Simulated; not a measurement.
Forms of Cd₄P: one energy to predict

Method: DFT PBE, scalar-relativistic, plane waves, PAW. Settings: cutoff 420 eV, Γ-centred meshes spaced at most about 0.3 Å⁻¹, and about 0.25 Å⁻¹ or finer for metals (2π included), Gaussian smearing. No spin polarisation.

All energies are static (0 K, no zero-point motion). Rows are sorted by volume; energies count from the lowest form computed. Coordination counts Cd atoms around P (those within 1.25 times the shortest such distance or 1.15 times the sum of covalent radii; a plus sign parts nearer from farther groups).

```
row    form    source  atoms  coordination  V (Å³/atom)  gap on mesh (eV)  ΔE (meV/atom)
  1   P-4m2  invented      5           P 8         22.4                 0            112
  2     P-1  invented     10         P 6+1         23.1                 0              0
  3  P4/nmm  invented     10           P 5         24.2                 0            123
  4    Cmmm  invented      5           P 6         24.2                 0             53
  5  I4/mmm  invented      5           P 6         25.1                 0              ?
  6   Fd-3m  invented     10           P 4         25.1                 0             71
  7   Pm-3m  invented      5           P 6         28.8                 0            230
```

The cell of row 5:

```cif
data_structure
_symmetry_space_group_name_H-M 'P 1'
_symmetry_Int_Tables_number 1
_cell_length_a 5.7090
_cell_length_b 5.7090
_cell_length_c 5.7090
_cell_angle_alpha 122.754
_cell_angle_beta 122.754
_cell_angle_gamma 85.293
_cell_volume 125.64
loop_
_atom_site_label
_atom_site_type_symbol
_atom_site_fract_x
_atom_site_fract_y
_atom_site_fract_z
_atom_site_occupancy
Cd1 Cd 0.68387 0.68387 0.00000 1
Cd2 Cd 0.50000 0.00000 0.50000 1
Cd3 Cd 0.00000 0.50000 0.50000 1
Cd4 Cd 0.31613 0.31613 0.00000 1
P1 P 0.00000 0.00000 0.00000 1
```

Q: How far above the lowest form does the open row lie?

A: 133 meV/atom, which puts it above row 3 and below row 7. Counting Cd atoms around P, row 5 has P 6 and the lowest form (row 2) has P 6+1.

An observed structure of this formula, if there is one, may be missing.

The k mesh leaves some 4 meV/atom of noise in the energy of each metallic cell. Cells relaxed within their symmetry can be saddle points. Some types were kept out of the candidates beforehand, so the set may lack a known form.
